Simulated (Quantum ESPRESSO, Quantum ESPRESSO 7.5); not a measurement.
# ordered GaP(1-x)As(x) in the cubic cell, stepped through the share x of As

What law, if any, do the results for ordered GaP(1-x)As(x) in the cubic cell follow against the share x of As?

Method: plane-wave DFT, LDA, GBRV ultrasoft pseudopotentials, in Quantum ESPRESSO 7.5.

## 1. Set-up

It takes space group F-43m (No. 216, cubic). Conventional cell: a = 5.411 Å, b = 5.411 Å, c = 5.411 Å, α = 90.00°, β = 90.00°, γ = 90.00°. Nearest to Ga lie 4 P at 2.34 Å. Nearest to P lie 4 Ga at 2.34 Å. Farther neighbours are not listed.

Set-up: Conventional cubic cells; the three axes and the atoms relax, the angles stay right. pwcond (ikind = 0) gives the complex bands along [001] at three points across. Fixed occupations.

## 2. Variable-cell relaxation, 0

What the set-up leaves free in this member is relaxed.

The input, m0.relax.in:

```
&control
  prefix = 'm0.relax'
  outdir = './out'
  pseudo_dir = './pseudo'
  nstep = 60
  forc_conv_thr = 0.0004
  calculation = 'vc-relax'
/
&system
  ibrav = 0
  nat = 8
  ntyp = 2
  ecutwfc = 50
  ecutrho = 250
  occupations = 'fixed'
/
&electrons
  conv_thr = 1e-10
  mixing_beta = 0.6
  electron_maxstep = 120
/
&ions
/
&cell
  cell_dofree = 'xyz'
  press_conv_thr = 0.3
/
ATOMIC_SPECIES
  Ga  69.7230  ga_lda_v1.4.uspp.F.UPF
  P   30.9738  p_lda_v1.5.uspp.F.UPF
CELL_PARAMETERS angstrom
  5.41082000000000 0.00000000000000 0.00000000000000
  0.00000000000000 5.41082000000000 0.00000000000000
  0.00000000000000 0.00000000000000 5.41082000000000
ATOMIC_POSITIONS crystal
  Ga  0.000000000000 0.000000000000 0.000000000000
  Ga  0.500000000000 0.500000000000 0.000000000000
  Ga  0.500000000000 0.000000000000 0.500000000000
  Ga  0.000000000000 0.500000000000 0.500000000000
  P   0.250000000000 0.250000000000 0.250000000000
  P   0.750000000000 0.750000000000 0.250000000000
  P   0.750000000000 0.250000000000 0.750000000000
  P   0.250000000000 0.750000000000 0.750000000000
K_POINTS automatic
  4 4 4 0 0 0
```

Command:

```sh
OMP_NUM_THREADS=1 mpirun -n 4 pw.x -nk 4 -in m0.relax.in > m0.relax.out
```

Output:

```text
Program PWSCF v.7.5 starts
[citation notice left out]

     Parallel version (MPI & OpenMP), running on       4 processor cores
     Number of MPI processes:                 4
     Threads/MPI process:                     1

     MPI processes distributed on     1 nodes
[...]
Current dimensions of program PWSCF are:
     Max number of different atomic species (ntypx) = 10
     Max number of k-points (npk) =  40000
     Max angular momentum in pseudopotentials (lmaxx) =  4
     Found identity + ( -0.5000 -0.5000  0.0000) symmetry
     This is a supercell, fractional translations are disabled
     Message from routine setup:
     using ibrav=0 with symmetry is DISCOURAGED, use correct ibrav instead

     K-points division:     npool     =       4
     Subspace diagonalization in iterative solution of the eigenvalue problem:
     a serial algorithm will be used

     G-vector sticks info
     --------------------
     sticks:   dense  smooth     PW     G-vecs:    dense   smooth      PW
     Sum        2085    1653    489                71591    50883    8025

     Using Slab Decomposition

     bravais-lattice index     =            0
     lattice parameter (alat)  =      10.2250  a.u.
     unit-cell volume          =    1069.0201 (a.u.)^3
     number of atoms/cell      =            8
     number of atomic types    =            2
     number of electrons       =        96.00
     number of Kohn-Sham states=           48
     kinetic-energy cutoff     =      50.0000  Ry
     charge density cutoff     =     250.0000  Ry
     scf convergence threshold =      1.0E-10
     mixing beta               =       0.6000
     number of iterations used =            8  plain     mixing
     energy convergence thresh.=      1.0E-04
     force convergence thresh. =      4.0E-04
     press convergence thresh. =      3.0E-01
     Exchange-correlation=  SLA  PZ   NOGX NOGC
                           (   1   1   0   0   0   0   0)
     nstep                     =           60

     celldm(1)=  10.224968  celldm(2)=   0.000000  celldm(3)=   0.000000
     celldm(4)=   0.000000  celldm(5)=   0.000000  celldm(6)=   0.000000

     crystal axes: (cart. coord. in units of alat)
               a(1) = (   1.000000   0.000000   0.000000 )
               a(2) = (   0.000000   1.000000   0.000000 )
               a(3) = (   0.000000   0.000000   1.000000 )

     reciprocal axes: (cart. coord. in units 2 pi/alat)
               b(1) = (  1.000000  0.000000  0.000000 )
               b(2) = (  0.000000  1.000000  0.000000 )
               b(3) = (  0.000000  0.000000  1.000000 )

     PseudoPot. # 1 for Ga read from file:
     ./pseudo/ga_lda_v1.4.uspp.F.UPF
     Pseudo is Ultrasoft + core correction, Zval = 19.0
     Generated by new atomic code, or converted to UPF format
     Using radial grid of  871 points,  6 beta functions with:
                l(1) =   0
                l(2) =   0
                l(3) =   1
                l(4) =   1
                l(5) =   2
                l(6) =   2
     Q(r) pseudized with  8 coefficients,  rinner =    1.250   1.250   1.250
                                                       1.250   1.250

     PseudoPot. # 2 for P  read from file:
     ./pseudo/p_lda_v1.5.uspp.F.UPF
     Pseudo is Ultrasoft + core correction, Zval =  5.0
     Generated by new atomic code, or converted to UPF format
     Using radial grid of  903 points,  6 beta functions with:
                l(1) =   0
                l(2) =   0
                l(3) =   1
                l(4) =   1
                l(5) =   2
                l(6) =   2
     Q(r) pseudized with  8 coefficients,  rinner =    1.300   1.300   1.300
                                                       1.300   1.300

     atomic species   valence    mass     pseudopotential
     Ga               19.00    69.72300     Ga( 1.00)
     P                 5.00    30.97380     P ( 1.00)

     24 Sym. Ops. (no inversion) found

   Cartesian axes

     site n.     atom                  positions (alat units)
         1        Ga     tau(   1) = (   0.0000000   0.0000000   0.0000000  )
         2        Ga     tau(   2) = (   0.5000000   0.5000000   0.0000000  )
         3        Ga     tau(   3) = (   0.5000000   0.0000000   0.5000000  )
         4        Ga     tau(   4) = (   0.0000000   0.5000000   0.5000000  )
         5        P      tau(   5) = (   0.2500000   0.2500000   0.2500000  )
         6        P      tau(   6) = (   0.7500000   0.7500000   0.2500000  )
         7        P      tau(   7) = (   0.7500000   0.2500000   0.7500000  )
         8        P      tau(   8) = (   0.2500000   0.7500000   0.7500000  )

     number of k points=    10
                       cart. coord. in units 2pi/alat
        k(    1) = (   0.0000000   0.0000000   0.0000000), wk =   0.0312500
        k(    2) = (   0.0000000   0.0000000   0.2500000), wk =   0.1875000
        k(    3) = (   0.0000000   0.0000000  -0.5000000), wk =   0.0937500
        k(    4) = (   0.0000000   0.2500000   0.2500000), wk =   0.3750000
        k(    5) = (   0.0000000   0.2500000  -0.5000000), wk =   0.3750000
        k(    6) = (   0.0000000  -0.5000000  -0.5000000), wk =   0.0937500
        k(    7) = (   0.2500000   0.2500000   0.2500000), wk =   0.2500000
        k(    8) = (   0.2500000   0.2500000  -0.5000000), wk =   0.3750000
        k(    9) = (   0.2500000  -0.5000000  -0.5000000), wk =   0.1875000
        k(   10) = (  -0.5000000  -0.5000000  -0.5000000), wk =   0.0312500

     Dense  grid:    71591 G-vectors     FFT dimensions: (  54,  54,  54)

     Smooth grid:    50883 G-vectors     FFT dimensions: (  48,  48,  48)

     Estimated max dynamical RAM per process >     135.71 MB

     Estimated total dynamical RAM >     490.39 MB

     Initial potential from superposition of free atoms

     starting charge      91.9994, renormalised to      96.0000
     Starting wfcs are   64 randomized atomic wfcs

     total cpu time spent up to now is        1.8 secs

     per-process dynamical memory:    74.1 Mb

     Self-consistent Calculation

     iteration #  1     ecut=    50.00 Ry     beta= 0.60
     Davidson diagonalization with overlap
     ethr =  1.00E-02,  avg # of iterations =  3.5

     total cpu time spent up to now is        4.1 secs

     total energy              =   -1706.40149998 Ry
     estimated scf accuracy    <      27.15638054 Ry

     iteration #  2     ecut=    50.00 Ry     beta= 0.60
[...]
total energy              =   -1720.73125036 Ry
     estimated scf accuracy    <      16.83617116 Ry

[...]
atom    8 type  2   force =    -0.00000000    0.00000000    0.00000000

     Total force =     0.000000     Total SCF correction =     0.000000
     SCF correction compared to forces is large: reduce conv_thr to get better values

     Computing stress (Cartesian axis) and pressure

          total   stress  (Ry/bohr**3)                   (kbar)     P=        0.18
   0.00000122   0.00000000   0.00000000            0.18        0.00        0.00
   0.00000000   0.00000122   0.00000000            0.00        0.18        0.00
   0.00000000   0.00000000   0.00000122            0.00        0.00        0.18

     Energy error            =      1.3E-04 Ry
     Gradient error          =      3.0E-09 Ry/Bohr
     Cell gradient error     =      1.8E-01 kbar

     number of scf cycles    =   3
     number of bfgs steps    =   2

     enthalpy           old  =   -1722.3835594439 Ry
     enthalpy           new  =   -1722.3836849183 Ry

     CASE: enthalpy          _new < enthalpy          _old

     new trust radius        =       0.0004213564 bohr
     new conv_thr            =            1.0E-12 Ry

     new unit-cell volume =   1056.87469 a.u.^3 (   156.61267 Ang^3 )
     density =      4.27069 g/cm^3

CELL_PARAMETERS (angstrom)
   5.390250706   0.000000000   0.000000000
   0.000000000   5.390250706   0.000000000
   0.000000000   0.000000000   5.390250706

ATOMIC_POSITIONS (crystal)
Ga               0.0000000000        0.0000000000        0.0000000000
Ga               0.5000000000        0.5000000000        0.0000000000
Ga               0.5000000000        0.0000000000        0.5000000000
Ga               0.0000000000        0.5000000000        0.5000000000
P                0.2500000007        0.2500000007        0.2500000007
P                0.7499999993        0.7499999993        0.2500000007
P                0.7499999993        0.2500000007        0.7499999993
P                0.2500000007        0.7499999993        0.7499999993

[...]
NEW-OLD atomic charge density approx. for the potential
     New effective cutoffs (rho, wfc):  251.88   50.37

     total cpu time spent up to now is       87.6 secs

     per-process dynamical memory:    90.6 Mb

[...]
!    total energy              =   -1722.38368503 Ry
[...]
Total force =     0.000000     Total SCF correction =     0.000000
[...]
Self-consistent Calculation

     iteration #  1     ecut=    50.00 Ry     beta= 0.60
     Davidson diagonalization with overlap
     ethr =  1.00E-06,  avg # of iterations = 13.8

     total cpu time spent up to now is      111.9 secs

     total energy              =   -1703.46832211 Ry
     estimated scf accuracy    <      30.97514263 Ry

[...]
iteration # 20     ecut=    50.00 Ry     beta= 0.60
[...]
End of self-consistent calculation

          k = 0.0000 0.0000 0.0000 (  6355 PWs)   bands (ev):

   -85.8150 -85.8150 -85.8150 -85.8150 -85.8150 -85.8150 -85.8150 -85.8150
   -85.8150 -85.8149 -85.8149 -85.8149  -6.8722  -6.8722  -6.8722  -6.7434
    -6.7434  -6.7434  -6.6741  -6.6741  -6.6741  -6.6701  -6.6701  -6.6701
    -6.6701  -6.6701  -6.6701  -6.6322  -6.6322  -6.6078  -6.6078  -6.6078
    -4.8512  -1.6817  -1.6817  -1.6817   0.9159   0.9159   0.9159   5.1033
     5.1033   5.1033   5.1033   5.1033   5.1033   7.9299   7.9299   7.9299

          k = 0.0000 0.0000 0.2510 (  6319 PWs)   bands (ev):

   -85.8151 -85.8151 -85.8151 -85.8150 -85.8150 -85.8149 -85.8149 -85.8149
   -85.8149 -85.8148 -85.8148 -85.8148  -6.8623  -6.8623  -6.8575  -6.7687
    -6.7331  -6.7331  -6.6846  -6.6846  -6.6814  -6.6814  -6.6761  -6.6761
    -6.6671  -6.6609  -6.6609  -6.6370  -6.6287  -6.6138  -6.6138  -6.6114
    -4.5684  -2.5696  -1.6286  -1.6286   1.0170   1.0170   2.1073   4.5873
     4.5873   4.6533   4.6533   5.3749   5.3749   6.3540   7.2349   7.2349

          k = 0.0000 0.0000-0.5019 (  6382 PWs)   bands (ev):

   -85.8151 -85.8151 -85.8151 -85.8151 -85.8150 -85.8150 -85.8150 -85.8150
   -85.8149 -85.8149 -85.8149 -85.8149  -6.8506  -6.8506  -6.8179  -6.8179
    -6.7077  -6.7077  -6.7077  -6.7077  -6.7008  -6.7008  -6.6767  -6.6767
    -6.6511  -6.6511  -6.6501  -6.6501  -6.6226  -6.6226  -6.6200  -6.6200
    -3.7627  -3.7627  -1.5733  -1.5733   1.1339   1.1339   4.1501   4.1501
     4.1740   4.1740   4.2928   4.2928   6.1466   6.1466   6.1466   6.1466

          k = 0.0000 0.2510 0.2510 (  6298 PWs)   bands (ev):

   -85.8150 -85.8150 -85.8150 -85.8149 -85.8149 -85.8149 -85.8149 -85.8149
   -85.8149 -85.8149 -85.8148 -85.8148  -6.8546  -6.8501  -6.8501  -6.7807
    -6.7320  -6.7275  -6.6942  -6.6942  -6.6925  -6.6843  -6.6843  -6.6802
    -6.6575  -6.6575  -6.6548  -6.6356  -6.6292  -6.6186  -6.6156  -6.6156
    -4.2955  -2.4054  -2.4054  -1.7164   1.1374   1.9262   1.9262   3.7608
     4.6877   4.6877   5.0808   5.2906   5.2906   5.5520   6.4838   7.6450

          k = 0.0000 0.2510-0.5019 (  6304 PWs)   bands (ev):

   -85.8150 -85.8150 -85.8150 -85.8150 -85.8149 -85.8149 -85.8149 -85.8149
   -85.8149 -85.8149 -85.8149 -85.8149  -6.8436  -6.8436  -6.8177  -6.8177
    -6.7136  -6.7136  -6.7091  -6.7091  -6.7054  -6.7054  -6.6856  -6.6856
    -6.6449  -6.6449  -6.6447  -6.6447  -6.6250  -6.6250  -6.6222  -6.6221
    -3.5222  -3.5222  -2.0256  -2.0256   1.4907   1.4907   3.4606   3.4606
     3.8359   3.8359   5.3818   5.3818   5.4707   5.4707   6.5836   6.5836

          k = 0.0000-0.5019-0.5019 (  6256 PWs)   bands (ev):

   -85.8150 -85.8150 -85.8150 -85.8150 -85.8149 -85.8149 -85.8149 -85.8149
   -85.8148 -85.8148 -85.8148 -85.8148  -6.8273  -6.8273  -6.8273  -6.8273
    -6.7114  -6.7114  -6.7114  -6.7114  -6.7056  -6.7056  -6.7056  -6.7056
    -6.6341  -6.6341  -6.6341  -6.6341  -6.6307  -6.6307  -6.6307  -6.6307
    -2.8650  -2.8650  -2.8650  -2.8650   2.3511   2.3511   2.3511   2.3511
     4.3327   4.3327   4.3327   4.3327   6.6578   6.6578   6.6578   6.6578

[...]
highest occupied level (ev):     7.9299

!    total energy              =   -1722.38355505 Ry
     estimated scf accuracy    <          2.2E-13 Ry

     The total energy is the sum of the following terms:
     one-electron contribution =   -1572.45806459 Ry
     hartree contribution      =     819.77765827 Ry
     xc contribution           =    -214.90001416 Ry
     ewald contribution        =    -754.80313456 Ry

     convergence has been achieved in  20 iterations

     Forces acting on atoms (cartesian axes, Ry/au):

     atom    1 type  1   force =     0.00000000    0.00000000    0.00000000
     atom    2 type  1   force =     0.00000000    0.00000000    0.00000000
     atom    3 type  1   force =     0.00000000    0.00000000    0.00000000
     atom    4 type  1   force =     0.00000000    0.00000000    0.00000000
     atom    5 type  2   force =     0.00000001    0.00000001    0.00000001
     atom    6 type  2   force =    -0.00000001   -0.00000001    0.00000001
     atom    7 type  2   force =    -0.00000001    0.00000001   -0.00000001
     atom    8 type  2   force =     0.00000001   -0.00000001   -0.00000001

     Total force =     0.000000     Total SCF correction =     0.000000
     SCF correction compared to forces is large: reduce conv_thr to get better values

     Computing stress (Cartesian axis) and pressure

          total   stress  (Ry/bohr**3)                   (kbar)     P=       -0.19
  -0.00000126   0.00000000   0.00000000           -0.19        0.00        0.00
   0.00000000  -0.00000126   0.00000000            0.00       -0.19        0.00
   0.00000000   0.00000000  -0.00000126            0.00        0.00       -0.19

[...]
=------------------------------------------------------------------------------=
   JOB DONE.
=------------------------------------------------------------------------------=
```

The job ended after 2.6 min (4 MPI ranks of Arm Neoverse V1, shared host; peak memory 0.65 GiB; 11 min of CPU time).

Relaxation path:

```csv
step,energy less that of the first step (eV),largest force (eV/Å),volume (Å³)
1,0.0000,0.0000,158.41
2,-0.0041,0.0000,157.58
3,-0.0058,0.0000,156.58
4,-0.0058,0.0000,156.61
5,-0.0041,0.0000,156.61
```

```csv
"conventional cell, symmetrised",before,after,change
a (Å),5.411,5.390,-0.4 %
b (Å),5.411,5.390,-0.4 %
c (Å),5.411,5.390,-0.4 %
volume (Å³/atom),19.80,19.58,-1.1 %
```

 The last row is no step: it is a fresh SCF in the final cell with a new plane-wave basis, +2 meV from the row before.

This step gave:

| Property | Result |
| --- | --- |
| free energy | -23434.2221 eV |
| valence top, on the run's zero | 7.930 eV |

[end of part 1 of 7]

[Logs are printed without paths, hosts, clocks, repeated set-up lines and the standing remarks that a program may print on its own settings, such as how far it seeks lower states.]

[Hosts, paths, dates, database ids (printed as entryN), source tags and the programs' standing remarks are cut or masked in the printed files.]

[Maps of the electrostatic potential energy from the unnamed code leave out the sawtooth potential of an applied field or a dipole correction, so their vacuum need not be flat; planar profiles and work functions include it.]
